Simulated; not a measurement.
Is this ScF3 structure stable?

The cell was relaxed from a distorted copy of a database structure.

All numbers below come from DFT PBE, scalar-relativistic, plane waves, PAW. Plane waves to 420 eV, a 6×6×6 mesh through Γ for the 4-atom cell and 0.02 eV Gaussian smearing; no spin polarisation.

```cif
data_structure
_symmetry_space_group_name_H-M 'P 1'
_symmetry_Int_Tables_number 1
_cell_length_a 4.0628
_cell_length_b 4.0628
_cell_length_c 4.0628
_cell_angle_alpha 90.000
_cell_angle_beta 90.000
_cell_angle_gamma 90.000
_cell_volume 67.06
loop_
_atom_site_label
_atom_site_type_symbol
_atom_site_fract_x
_atom_site_fract_y
_atom_site_fract_z
_atom_site_occupancy
Sc1 Sc 0.50000 0.50000 0.50000 1
F1 F 0.00000 0.50000 0.50000 1
F2 F 0.50000 0.00000 0.50000 1
F3 F 0.50000 0.50000 0.00000 1
```

The zero of energy is the elements' standard structures at the same level (F₂ as a molecule); no fitted shifts are applied.

Question: These tests were run: energy against the elements; phonons on a 2×2×2 q mesh; elastic tensor. What do they show?

Answer:

```csv
test,result
energy against the elements,−3.968 eV/atom
phonons on a 2×2×2 q mesh,no imaginary mode on the mesh
elastic tensor,least eigenvalue 19 GPa
```

It fails none of these tests. Competing phases weren't compared here.

The run for the phonons used a 6×6×6 k mesh. The run for the elastic tensor used a 6×6×6 k mesh.

Wall time of the runs, where recorded: PBE single point (4 atoms), 3.1 s; PBE elastic-constant run (4 atoms), 17 s; PBE cell relaxation (2 runs, 4 atoms), 6.7 to 51 s each; PBE phonon run, 3.3 min. They ran on one thread of Arm Neoverse V2. This isn't a like-for-like benchmark. The hosts were shared with other jobs. The program was a development build.
